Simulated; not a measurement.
## Relaxing gold (A15)

These are results of DFT, r2SCAN, plane waves (500 eV) with PAW, scalar-relativistic, not measurements. (PAW data from PBE, frozen cores regenerated.)

k-point mesh 5×5×5, Fermi-Dirac smearing 0.1 eV, no spin polarisation. Cell and atoms relax.

Starting structure:

```yaml
crystal:
  lattice:
    - [5.13826, 0.00000, 0.00000]
    - [0.00000, 5.13826, 0.00000]
    - [0.00000, 0.00000, 5.13826]
  atoms:
    - { symbol: Au, position: [0.00000, 0.00000, 0.00000] }
    - { symbol: Au, position: [0.50000, 0.50000, 0.50000] }
    - { symbol: Au, position: [0.25000, 0.00000, 0.50000] }
    - { symbol: Au, position: [0.75000, 0.00000, 0.50000] }
    - { symbol: Au, position: [0.50000, 0.25000, 0.00000] }
    - { symbol: Au, position: [0.50000, 0.75000, 0.00000] }
    - { symbol: Au, position: [0.00000, 0.50000, 0.25000] }
    - { symbol: Au, position: [0.00000, 0.50000, 0.75000] }
```

Task: The pressure at the start is 11.7 GPa. By how much does the volume change?

Result: From 16.96 to 18.14 Å³ per atom, 7.0 %. The final cell has a = 5.255 Å.

Task: How much energy does the relaxation gain?

Result: 40.1 meV per atom.

The r2SCAN relaxation behind this (8 atoms in its input) took 87 s on 2 threads (processor not recorded). The program was a development build.
